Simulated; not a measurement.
# GeS: how the settings move a single-point run

Question: which choices in the input matter for GeS? The cell is built on a prototype (rocksalt) and needn't be the phase found in nature.

Computed with an electronic-structure code (reference: DFT, PBE, plane waves, PAW, unless a step's input says otherwise).

3 further runs of the same task are left out: 3 that didn't finish.

## 1. The starting structure

The structure is cubic, space group Fm-3m (No. 225). Conventional cell: a = 5.393 Å, b = 5.393 Å, c = 5.393 Å, α = 90.00°, β = 90.00°, γ = 90.00°. Ge (site symmetry m-3m) has 6 S at 2.70 Å as nearest neighbours. S (site symmetry m-3m) is surrounded by 6 Ge at 2.70 Å.

Coordinates:

```
Ge S
1.0
     0.00000    2.69672    2.69672
     2.69672    0.00000    2.69672
     2.69672    2.69672    0.00000
Ge S
1 1
Direct
  0.00000 0.00000 0.00000
  0.50000 0.50000 0.50000
```

## 2. The reference run

The input, input.yaml:

```yaml
crystal:
  lattice:
    - [0.0, 2.6967186097, 2.6967186097]
    - [2.6967186097, 0.0, 2.6967186097]
    - [2.6967186097, 2.6967186097, 0.0]
  atoms:
    - { symbol: Ge, position: [0.0, 0.0, 0.0] }
    - { symbol: S, position: [0.5, 0.5, 0.5] }
kpoints:
  mp_grid: { grid: [6, 6, 6] }
hamiltonian:
  xc: pbe
scf:
  occupations: { method: fixed }
  n_extra_bands: 4
output:
  forces: true
  stress: true
  eigenvalues: true
```

Launch:

```
dft run input.yaml --threads 4 --pin off --max-ram 3686MiB --backend cpu --events-out ev --progress --plain --runs-dir out
```

Standard output, shortened:

```text
Warning: RAYON_NUM_THREADS=4 ignored (pool sized by the plan → 4); use --threads N
scf.n_extra_bands = 4 over 10 filled bands (N_el = 20.0): the run solves 14 bands
[...]
Pseudopotentials: kind: paw
Pseudopotential: Ge, paw, valence charge 14, recommended cutoff 420 eV (normal), Ge.paw
Pseudopotential: S, paw, valence charge 6, recommended cutoff 420 eV (normal), S.paw
Functional definition: PBE
[...]
Crystal: 2 atoms, lattice volume = 39.223 Å³
Basis set: ecut = 420 eV, 749 PW (Γ), exchange–correlation on 54×54×54 points (8 copies of the dense FFT grid, shifted against one another)
Bands: 14, of which v1, the nominal top of the filled ones, is band 10 counted from 1 (9 counted from 0)
Symmetry: 48 space group operations
Space group: Fm-3m (ITA 225), of the structure as read, at distance tolerance 3.4e-5 Å
k-points: 16 of 216
[...]
SCF iter   1: F=—  HF=-5197.471389 eV  |F-HF|=—  |Δ(HF+E_count)|=         —  Δρ=1.39e-3  dr2=1.14e-3  ethr=1.77e-3  ⟨swp⟩=4.4  Hψ=1078  notcnv=0  defer=17
[...]
SCF iter   6: F=-5197.470667 eV  HF=-5197.470667 eV  |F-HF|=2.87e-9  |Δ(HF+E_count)|=   3.37e-6  Δρ=3.94e-6  dr2=6.23e-9  ethr=5.00e-10  ⟨swp⟩=5.2  Hψ=1234  notcnv=0
[...]
SCF converged after 6 iterations
Free energy (F): -5197.470667 eV
[...]
E sigma→0 (E₀):  -5197.470667 eV
Fermi energy:    9.084969 eV
[...]
--- Forces (eV/Å), atoms counted from 1 ---
  atom   1  Ge    -0.00000000     0.00000000    -0.00000000
  atom   2  S      0.00000000    -0.00000000     0.00000000
[...]
--- Stress (GPa, compression-positive) ---
        1.161816       0.000000       0.000000
        0.000000       1.161816       0.000000
       -0.000000      -0.000000       1.161816
  P = ⅓ Tr σ = 1.1618 GPa (11.618 kbar)
--- Band table (eV; the first three rows and the last of 16) ---
  k-point 0: bands = ["-16.2410", "-16.2410", "-16.2408", "-16.2408", "-16.2408", "-6.2309", "3.9167", "6.2215", "6.2215", "6.2215", "13.5400", "13.5400", "13.5400", "14.9353"]
[...]
```

Wall time 4 s (4 threads of an x86-64 CPU, shared host); peak memory 0.32 GiB.

## 3. Variant: eigensolver.kind dense

input.yaml: that of step 2 with these lines changed.

```diff
@@ -15,2 +15,3 @@
   n_extra_bands: 4
+  eigensolver: { kind: dense }
 output:
```

Launch:

```
dft run input.yaml --threads 4 --pin off --max-ram 3686MiB --backend cpu --events-out ev --progress --plain --runs-dir out
```

Standard output, shortened:

```text
Warning: RAYON_NUM_THREADS=4 ignored (pool sized by the plan → 4); use --threads N
scf.n_extra_bands = 4 over 10 filled bands (N_el = 20.0): the run solves 14 bands
[...]
[... 4 set-up lines as earlier in the session ...]
[...]
Crystal: 2 atoms, lattice volume = 39.223 Å³
Basis set: ecut = 420 eV, 749 PW (Γ), exchange–correlation on 54×54×54 points (8 copies of the dense FFT grid, shifted against one another)
Bands: 14, of which v1, the nominal top of the filled ones, is band 10 counted from 1 (9 counted from 0)
[... 2 set-up lines as earlier in the session ...]
k-points: 16 of 216
[...]
Eigensolver: Dense (16 Hₖ)
[...]
SCF iter   1: F=—  HF=-5197.470807 eV  |F-HF|=—  |Δ(HF+E_count)|=         —  Δρ=1.34e-3  dr2=1.18e-3  ethr=1.00e-1
[...]
SCF iter   6: F=-5197.470667 eV  HF=-5197.470667 eV  |F-HF|=5.70e-10  |Δ(HF+E_count)|=   2.54e-9  Δρ=9.67e-7  dr2=1.47e-10  ethr=3.25e-11
[...]
SCF converged after 6 iterations
Free energy (F): -5197.470667 eV
[...]
E sigma→0 (E₀):  -5197.470667 eV
Fermi energy:    9.084926 eV
[...]
--- Forces (eV/Å), atoms counted from 1 ---
  atom   1  Ge    -0.00000000     0.00000000     0.00000000
  atom   2  S      0.00000000    -0.00000000     0.00000000
[...]
--- Stress (GPa, compression-positive) ---
        1.161770      -0.000000       0.000000
        0.000000       1.161770       0.000000
        0.000000       0.000000       1.161770
  P = ⅓ Tr σ = 1.1618 GPa (11.618 kbar)
--- Band table (eV; the first three rows and the last of 16) ---
  k-point 0: bands = ["-16.2413", "-16.2413", "-16.2411", "-16.2411", "-16.2411", "-6.2309", "3.9166", "6.2214", "6.2214", "6.2214", "13.5399", "13.5399", "13.5399", "14.9353"]
[...]
```

Wall time 27 s (4 threads of an x86-64 CPU, shared host); peak memory 0.6 GiB.

Energy and cycle count are those of the reference, so the change (solver) left the result and the number of cycles as they were. Cost: 27 s against 4 s.

## 4. Changed: occupations.method fermi_dirac, occupations.width 0.5

input.yaml: that of step 2 with these lines changed.

```diff
@@ -13,3 +13,3 @@
 scf:
-  occupations: { method: fixed }
+  occupations: { method: fermi_dirac, width: 0.5 }
   n_extra_bands: 4
```

Launch:

```
dft run input.yaml --threads 4 --pin off --max-ram 3686MiB --backend cpu --events-out ev --progress --plain --runs-dir out
```

Standard output, shortened:

```text
Warning: RAYON_NUM_THREADS=4 ignored (pool sized by the plan → 4); use --threads N
scf.n_extra_bands = 4 over 10 filled bands (N_el = 20.0): the run solves 14 bands
[...]
[... 4 set-up lines as earlier in the session ...]
[...]
Crystal: 2 atoms, lattice volume = 39.223 Å³
Basis set: ecut = 420 eV, 749 PW (Γ), exchange–correlation on 54×54×54 points (8 copies of the dense FFT grid, shifted against one another)
Bands: 14, of which v1, the nominal top of the filled ones, is band 10 counted from 1 (9 counted from 0)
[... 2 set-up lines as earlier in the session ...]
k-points: 16 of 216
[...]
SCF iter   1: F=—  HF=-5197.618918 eV  |F-HF|=—  |Δ(HF+E_count)|=         —  Δρ=1.70e-3  dr2=1.10e-3  ethr=1.77e-3  ⟨swp⟩=5.1  Hψ=1115  notcnv=0
[...]
SCF iter   8: F=-5197.618365 eV  HF=-5197.618365 eV  |F-HF|=7.56e-9  |Δ(HF+E_count)|=   6.64e-8  Δρ=3.18e-6  dr2=3.46e-9  ethr=3.66e-10  ⟨swp⟩=4.7  Hψ=856  notcnv=0
[...]
SCF converged after 8 iterations
Free energy (F): -5197.618365 eV
[...]
E sigma→0 (E₀):  -5197.398211 eV
Entropy (-TS):   -0.440308 eV (-220.154 meV/atom)
Fermi energy:    8.964040 eV
[...]
--- Forces (eV/Å), atoms counted from 1 ---
  atom   1  Ge    -0.00000000     0.00000000     0.00000000
  atom   2  S      0.00000000    -0.00000000    -0.00000000
[...]
--- Stress (GPa, compression-positive) ---
        1.218736      -0.000000       0.000000
        0.000000       1.218736      -0.000000
        0.000000      -0.000000       1.218736
  P = ⅓ Tr σ = 1.2187 GPa (12.187 kbar)
--- Band table (eV; the first three rows and the last of 16) ---
  k-point 0: bands = ["-16.1964", "-16.1964", "-16.1961", "-16.1961", "-16.1961", "-6.2590", "3.9127", "6.1880", "6.1880", "6.1880", "13.5479", "13.5479", "13.5479", "14.9269"]
[...]
```

Run time: 3.5 s. Hardware: 4 threads of an x86-64 CPU, shared host; peak memory 0.32 GiB.

Changing the smearing moves the energy by +36.2 meV/atom (σ→0 values). Cost: 8 SCF cycles against 6.

## 5. Changed: occupations.method gaussian, occupations.width 0.001

input.yaml: that of step 2 with these lines changed.

```diff
@@ -13,3 +13,3 @@
 scf:
-  occupations: { method: fixed }
+  occupations: { method: gaussian, width: 0.001 }
   n_extra_bands: 4
```

Launch:

```
dft run input.yaml --threads 4 --pin off --max-ram 3686MiB --backend cpu --events-out ev --progress --plain --runs-dir out
```

Standard output, shortened:

```text
Warning: RAYON_NUM_THREADS=4 ignored (pool sized by the plan → 4); use --threads N
scf.n_extra_bands = 4 over 10 filled bands (N_el = 20.0): the run solves 14 bands
[...]
[... 4 set-up lines as earlier in the session ...]
[...]
Crystal: 2 atoms, lattice volume = 39.223 Å³
Basis set: ecut = 420 eV, 749 PW (Γ), exchange–correlation on 54×54×54 points (8 copies of the dense FFT grid, shifted against one another)
Bands: 14, of which v1, the nominal top of the filled ones, is band 10 counted from 1 (9 counted from 0)
[... 2 set-up lines as earlier in the session ...]
k-points: 16 of 216
[...]
SCF iter   1: F=—  HF=-5197.471348 eV  |F-HF|=—  |Δ(HF+E_count)|=         —  Δρ=1.39e-3  dr2=1.15e-3  ethr=1.77e-3  ⟨swp⟩=6.1  Hψ=1250  notcnv=0
[...]
SCF iter   6: F=-5197.470667 eV  HF=-5197.470667 eV  |F-HF|=2.18e-10  |Δ(HF+E_count)|=   5.36e-8  Δρ=7.83e-7  dr2=9.38e-11  ethr=1.92e-10  ⟨swp⟩=2.0  Hψ=741  notcnv=0
[...]
SCF converged after 6 iterations
Free energy (F): -5197.470667 eV
[...]
E sigma→0 (E₀):  -5197.470667 eV
Fermi energy:    9.189281 eV
[...]
--- Forces (eV/Å), atoms counted from 1 ---
  atom   1  Ge    -0.00000000    -0.00000000    -0.00000000
  atom   2  S      0.00000000    -0.00000000    -0.00000000
[...]
--- Stress (GPa, compression-positive) ---
        1.161771       0.000000      -0.000000
        0.000000       1.161771      -0.000000
       -0.000000      -0.000000       1.161771
  P = ⅓ Tr σ = 1.1618 GPa (11.618 kbar)
--- Band table (eV; the first three rows and the last of 16) ---
  k-point 0: bands = ["-16.2413", "-16.2413", "-16.2411", "-16.2411", "-16.2411", "-6.2309", "3.9166", "6.2214", "6.2214", "6.2214", "13.5399", "13.5399", "13.5399", "14.9353"]
[...]
```

It took 2.6 s on 4 threads of an x86-64 CPU, shared host; peak memory 0.32 GiB.

The changed input (smearing) leaves the energy the same to the digits printed. Cost: 2.6 s against 4 s.

## 6. Variant: accuracy high

input.yaml: that of step 2 with these lines changed.

```diff
@@ -19 +19,2 @@
   eigenvalues: true
+accuracy: high
```

Launch:

```
dft run input.yaml --threads 4 --pin off --max-ram 3686MiB --backend cpu --events-out ev --progress --plain --runs-dir out
```

Standard output, shortened:

```text
Warning: RAYON_NUM_THREADS=4 ignored (pool sized by the plan → 4); use --threads N
scf.n_extra_bands = 4 over 10 filled bands (N_el = 20.0): the run solves 14 bands
[...]
[... 4 set-up lines as earlier in the session ...]
[...]
Crystal: 2 atoms, lattice volume = 39.223 Å³
Basis set: ecut = 420 eV, 749 PW (Γ), exchange–correlation on 60×60×60 points (8 copies of the dense FFT grid, shifted against one another)
Bands: 14, of which v1, the nominal top of the filled ones, is band 10 counted from 1 (9 counted from 0)
[... 2 set-up lines as earlier in the session ...]
k-points: 16 of 216
[...]
SCF iter   1: F=—  HF=-5197.471388 eV  |F-HF|=—  |Δ(HF+E_count)|=         —  Δρ=1.39e-3  dr2=1.14e-3  ethr=1.77e-3  ⟨swp⟩=4.4  Hψ=1078  notcnv=0  defer=17
[...]
SCF iter   8: F=-5197.470667 eV  HF=-5197.470667 eV  |F-HF|=1.27e-11  |Δ(HF+E_count)|=  5.89e-10  Δρ=1.39e-7  dr2=6.26e-12  ethr=1.00e-12  ⟨swp⟩=4.1  Hψ=1140  notcnv=0
[...]
SCF converged after 8 iterations
Free energy (F): -5197.470667 eV
[...]
E sigma→0 (E₀):  -5197.470667 eV
Fermi energy:    9.084919 eV
[...]
--- Forces (eV/Å), atoms counted from 1 ---
  atom   1  Ge    -0.00000000     0.00000000     0.00000000
  atom   2  S      0.00000000     0.00000000     0.00000000
[...]
--- Stress (GPa, compression-positive) ---
        1.161798      -0.000000       0.000000
        0.000000       1.161798       0.000000
        0.000000       0.000000       1.161798
  P = ⅓ Tr σ = 1.1618 GPa (11.618 kbar)
--- Band table (eV; the first three rows and the last of 16) ---
  k-point 0: bands = ["-16.2412", "-16.2412", "-16.2410", "-16.2410", "-16.2410", "-6.2309", "3.9166", "6.2214", "6.2214", "6.2214", "13.5399", "13.5399", "13.5399", "14.9353"]
[...]
```

Run time: 3.3 s. Hardware: 4 threads of an x86-64 CPU, shared host; peak memory 0.32 GiB.

The changed input (accuracy level) leaves the energy the same to the digits printed.

## 7. Changed: occupations.method gaussian, occupations.width 0.2

input.yaml: that of step 2 with these lines changed.

```diff
@@ -13,3 +13,3 @@
 scf:
-  occupations: { method: fixed }
+  occupations: { method: gaussian, width: 0.2 }
   n_extra_bands: 4
```

Launch:

```
dft run input.yaml --threads 4 --pin off --max-ram 3686MiB --backend cpu --events-out ev --progress --plain --runs-dir out
```

Standard output, shortened:

```text
Warning: RAYON_NUM_THREADS=4 ignored (pool sized by the plan → 4); use --threads N
scf.n_extra_bands = 4 over 10 filled bands (N_el = 20.0): the run solves 14 bands
[...]
[... 4 set-up lines as earlier in the session ...]
[...]
Crystal: 2 atoms, lattice volume = 39.223 Å³
Basis set: ecut = 420 eV, 749 PW (Γ), exchange–correlation on 54×54×54 points (8 copies of the dense FFT grid, shifted against one another)
Bands: 14, of which v1, the nominal top of the filled ones, is band 10 counted from 1 (9 counted from 0)
[... 2 set-up lines as earlier in the session ...]
k-points: 16 of 216
[...]
SCF iter   1: F=—  HF=-5197.472824 eV  |F-HF|=—  |Δ(HF+E_count)|=         —  Δρ=1.46e-3  dr2=1.34e-3  ethr=1.77e-3  ⟨swp⟩=5.2  Hψ=1169  notcnv=0
[...]
SCF iter   6: F=-5197.472067 eV  HF=-5197.472067 eV  |F-HF|=5.50e-10  |Δ(HF+E_count)|=   5.00e-8  Δρ=9.76e-7  dr2=8.90e-11  ethr=2.34e-10  ⟨swp⟩=2.0  Hψ=749  notcnv=0
[...]
SCF converged after 6 iterations
Free energy (F): -5197.472067 eV
[...]
E sigma→0 (E₀):  -5197.470478 eV
Entropy (-TS):   -0.003178 eV (-1.589 meV/atom)
Fermi energy:    9.192027 eV
[...]
--- Forces (eV/Å), atoms counted from 1 ---
  atom   1  Ge    -0.00000000     0.00000000    -0.00000000
  atom   2  S      0.00000000    -0.00000000    -0.00000000
[...]
--- Stress (GPa, compression-positive) ---
        1.308602      -0.000000      -0.000000
        0.000000       1.308602       0.000000
        0.000000      -0.000000       1.308602
  P = ⅓ Tr σ = 1.3086 GPa (13.086 kbar)
--- Band table (eV; the first three rows and the last of 16) ---
  k-point 0: bands = ["-16.2361", "-16.2361", "-16.2359", "-16.2359", "-16.2359", "-6.2276", "3.9198", "6.2248", "6.2248", "6.2248", "13.5420", "13.5420", "13.5420", "14.9370"]
[...]
```

Wall time 3.1 s (4 threads of an x86-64 CPU, shared host); peak memory 0.32 GiB.

Changing the smearing hardly moves the energy: +0.1 meV/atom.

## 8. Comparison

```
                                                     run     ending         energy change  pressure (GPa)  gap (eV)  force (eV/Å)  cycles   time
                                               reference  converged                     0             1.2      0.21          0.00       6    4 s
                               1: eigensolver.kind dense  converged          0.0 meV/atom             1.2      0.21          0.00       6   27 s
2: occupations.method fermi_dirac, occupations.width 0.5  converged  +36.2 meV/atom (σ→0)             1.2      0.20          0.00       8  3.5 s
 3: occupations.method gaussian, occupations.width 0.001  converged    0.0 meV/atom (σ→0)             1.2      0.21          0.00       6  2.6 s
                                        4: accuracy high  converged          0.0 meV/atom             1.2      0.21          0.00       8  3.3 s
   5: occupations.method gaussian, occupations.width 0.2  converged   +0.1 meV/atom (σ→0)             1.3      0.21          0.00       6  3.1 s
```

Residual by cycle in the longest SCF loop of each run; runs are numbered as in the table. The quantity is the density residual dr2, in eV.

```
cycle  reference    run 1   run 2    run 3    run 4    run 5
    1    0.00114  0.00118  0.0011  0.00115  0.00114  0.00134
    2     1.9e-4   1.9e-4  2.8e-4   3.0e-4   1.9e-4   3.6e-4
    3     2.0e-5   1.6e-5  3.8e-5   4.8e-5   2.0e-5   4.8e-5
    4     7.5e-7   1.6e-7  5.5e-6   2.7e-6   7.5e-7   2.8e-6
    5     3.2e-6   6.5e-9  1.7e-6   3.9e-8   3.2e-6   4.7e-8
    6     6.2e-9  1.5e-10  3.6e-7  9.4e-11   6.5e-9  8.9e-11
    7          -        -  7.3e-8        -  7.4e-10        -
    8          -        -  3.5e-9        -  6.3e-12        -
```

**Reading.** Of the variants the dearest is «eigensolver.kind dense» (27 s), the cheapest «occupations.method gaussian, occupations.width 0.001» (2.6 s), on a shared host.
